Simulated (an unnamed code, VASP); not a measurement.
## WC: VASP beside the unnamed code

File INCAR:

```
SYSTEM = WC
  ALGO = Normal
  EDIFF = 1E-7
  ENCUT = 520
  GGA = PE
  ISIF = 2
  ISMEAR = -1
  LASPH = .TRUE.
  LCHARG = .FALSE.
  LREAL = .FALSE.
  LWAVE = .FALSE.
  NBANDS = 16
  NELM = 80
  PREC = Accurate
  SIGMA = 0.1
```

File KPOINTS:

```
k-points
0
G
  17 17 15
  0 0 0
```

Contents of POSCAR:

```
WC
1.0
    2.6970366502      0.0000000000      0.0000000000
   -1.3485183251      2.3357022540      0.0000000000
    0.0000000000      0.0000000000      2.6733944722
W C
1 1
Direct
    0.0000000000      0.0000000000      0.0000000000
    0.3333333333      0.6666666667      0.5000000000
```

Input for the unnamed code:

```yaml
crystal:
  lattice:
    - [2.6970366502, 0.0, 0.0]
    - [-1.3485183251, 2.335702254, 0.0]
    - [0.0, 0.0, 2.6733944722]
  atoms:
    - { symbol: W, position: [0.0, 0.0, 0.0] }
    - { symbol: C, position: [0.3333333333, 0.6666666667, 0.5] }
kpoints:
  mp_grid: { grid: [17, 17, 15] }
scf:
  occupations: { method: fermi_dirac, width: 0.1 }
hamiltonian:
  xc: pbe
  pseudopotentials: { kind: nc }
output:
  forces: true
  stress: true
  eigenvalues: true
```

Change from the starting cell: volume scaled by 0.8, norm-conserving files.

Alike in both runs: task single point; functional PBE; k mesh 17 × 17 × 15; occupations fermi-dirac, width 0.1 eV; no spin polarisation.

|  | VASP | unnamed code |
| --- | --- | --- |
| version | VASP 6.6.1 | unnamed code |
| potentials or method | VASP PAW PBE potentials, release 64 (W_sv, C) | norm-conserving pseudopotentials, scalar-relativistic |
| plane-wave cutoff (eV) | 520 | 1116 |
| valence electrons in the cell | 18 | 18 |

```csv
,VASP,unnamed code,unnamed code less VASP
pressure (GPa),139.2,136.6,-2.57
largest component of the traceless stress (GPa),0.40,0.15,-0.252
```

Caveats: the cell as given lies far from equilibrium; so large a pressure means that the cell lies far from this level's equilibrium, or that cutoff or potentials fall short (VASP). Spin-orbit coupling is left out, which matters for the levels of W.

Cost of the runs:

|  | VASP | unnamed code |
| --- | --- | --- |
| wall time | not given | 29 s |
| run on | 1 core | 1 thread |
| processor | Intel Xeon 6975P-C (Granite Rapids) | Arm Neoverse V2 |
| launch command | `mpirun -np 1 vasp_std > vasp.out` | `dft run input.yaml --threads 1 --pin off --max-ram 2048MiB --backend cpu --events-out ev --progress --plain --runs-dir out` |

Each run was timed once on a shared host, so it is rough. A time includes anything else that the run computed. The unnamed code was a development build.
